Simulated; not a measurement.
**Notes on B$_{2}$W**

```
B W
1.0
     3.08307    0.00399   -0.03449
    -1.53808    2.57634    0.01104
    -0.03626   -0.00752    3.22174
B W
2 1
Cartesian
  0.0774 1.7790 1.4073
  1.4703 1.0371 1.5466
  1.5277 2.5141 0.0255
```

Level: PBE, no spin polarisation; 420 eV; 7×7×6 (shifted by 0.5, 0, 0 steps) mesh; fermi-dirac occupations (width 0.1 eV); the program, fixed geometry.

(1) Is it stable against the elements?

(2) Give the Bader charges.

(3) What does the stress say?

(4) Metal or insulator?

(5) Where is the largest force?

Origin: a cell with some sites substituted, so it need not be a known compound. Caveats: the k mesh is coarse if the cell is a metal; atoms or cell far from equilibrium.

## Answers

(1) 0.18 eV an atom against the elements' usual phases (free molecules for gases, crystals otherwise, with no correction for O₂ or N₂), so at this geometry it isn't bound against them. Relaxing would lower it.

(2) Bader charges in e: B -0.53, W +1.07. In the mean W gives up most and B takes most, against the order of Pauling's electronegativities.

(3) The pressure is 27.6 GPa (compression positive), so with the atoms held at these fractions the cell would first expand; the forces are large, so a full relaxation may end otherwise. The principal stresses 15.2, 26.0, 41.5 GPa differ, so its shape would change too.

(4) It is a metal, with about 1.2 states/eV a cell as the mean within 0.25 eV of the Fermi level, mostly W d (68 %) and B p (25 %).

(5) The largest is on B2: 3.88 eV/Å, components (2.49, -2.84, 0.89). It makes 158° with the line to a nearest neighbour, B1 at 1.58 Å, pointing away from it.

The run behind this (3 atoms in its input) took 21 s of wall time on 2 threads (processor not recorded). The program was a development build.
